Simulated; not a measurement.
# SnSe (zincblende) under strain

SnSe in the zincblende structure, relaxed with r2SCAN in a plane-wave code. The symmetry is F-43m (No. 216, cubic); a = 6.728 Å in the conventional setting, 38.07 Å³ an atom. Sn has 4 Se at 2.91 Å; Se has 4 Sn at 2.91 Å.

The axes x, y and z are those of this cell:
```
Sn Se
1.0
     0.00000    3.36398    3.36398
     3.36398    0.00000    3.36398
     3.36398    3.36398    0.00000
Sn Se
1 1
Direct
  0.00000 0.00000 0.00000
  0.25000 0.25000 0.25000
```

Unstrained: HSE06 gives an indirect gap of 0.304 eV, from W to X; the least direct gap is 1.043 eV at X. Meshes: HSE06 4×4×4. Strains are changes of length per length, and xy shears are angles. After each strain the atoms were relaxed again with r2SCAN within the symmetry that the strain leaves, so tilts or polar shifts that break it weren't tested; points keep the names that they have in the unstrained zone. No spin polarisation and no zero-point or thermal motion; the cell was built from a prototype and may be hypothetical.

Changes of the least gap in eV (an overlap counts as a negative gap):
```
                                     strain  volume change (%)  space group   HSE06
                    uniaxial +5.0 % along z               +5.0        I-4m2  +0.089
                uniaxial -1.0 % along [111]               -1.0          R3m  -0.035
                    uniaxial +3.0 % along x               +3.0        I-4m2  +0.052
xy shear, engineering strain (angle) +2.0 %                0.0         Imm2  +0.001
```

Uniaxial +5.0 % along z, other directions held. HSE06: the gap goes from 0.304 to 0.393 eV (+0.089 eV).

Uniaxial -1.0 % along [111], other directions held. HSE06: the gap goes from 0.304 to 0.269 eV (-0.035 eV).

Uniaxial +3.0 % along x, other directions held. HSE06: the gap goes from 0.304 to 0.356 eV (+0.052 eV).

Xy shear, engineering strain (angle) +2.0 %. HSE06: the gap goes from 0.304 to 0.305 eV (+0.001 eV).

No spin-orbit coupling is included; it can move band edges with weight on the heavy atoms by tenths of an eV.

The meshes of the hybrids are coarse, so their gaps aren't converged to the digits shown.

Time and hardware: 5 timed runs behind this (HSE06 single point; inputs of 2 atoms) needed 32 to 41 s of wall time each (median 40 s), on 2 threads (processor not recorded). The program was a development build.
